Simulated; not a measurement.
# Formation energy of ThSb (CuPt-type structure)

The computed numbers are results of r²SCAN, scalar-relativistic (no spin polarisation) in a plane-wave PAW code at 500 eV, Γ-centred 10×10×10 mesh, 0.05 eV Gaussian smearing. The datasets are the program's generated set soft_2.

This is a trial structure: such lanthanide and actinide compounds mostly take the rock-salt structure.

It takes space group R-3m (No. 166, trigonal). The conventional cell has a = 4.513 Å, b = 4.513 Å, c = 11.008 Å, α = 90.00°, β = 90.00°, γ = 120.00°. Around Th (site symmetry -3m) lie 6 Sb at 3.19 Å. Sb (site symmetry -3m) is surrounded by 6 Th at 3.19 Å. (Shells end 15 % past the nearest neighbour.)

The elements were computed in their standard states with the same datasets, cutoff and functional (metals past bismuth relaxed, though not below 94.5 % of their measured volumes, the rest of the way estimated from pressure and bulk modulus). Total energies depend on the potentials used, so only differences within one code and one set of settings carry meaning.

Energy of the relaxed cell (2 atoms, smearing extrapolated to zero): -19745.871 eV. Elements, in eV/atom: Th -13244.567, Sb -6499.126.

What is the formation energy?

[-19745.871 − (1 × -13244.567 + 1 × -6499.126)] / 2 = -1.09 eV/atom, or -105 kJ per mole of atoms.

The value is for 0 K, without zero-point energy. A negative value shows stability against the elements alone, not against other compounds or structures.

The calculation's cell holds 27 valence electrons, an odd number. Without magnetic order each band takes two, so one stays part-filled and the crystal must be a metal. (Only strong correlation, outside this picture, could make a Mott insulator of it.) A formal count (Th⁴⁺, Sb³⁻) leaves 1 electron a formula unit beyond the anions' closed shells. It goes into the bands above the anion p states, which fits the metal found.

Scalar-relativistic only: spin–orbit splittings of the heavy atoms' levels are missing. Spin polarisation wasn't tried.

Wall-clock times with 2 atoms in the input, where recorded: r2SCAN fixed-volume relaxation (5 runs), 12 s each; r2SCAN single point, 19 s. They ran on 2 threads (processor not recorded). Each time covers all that its run computed. The program was a development build.
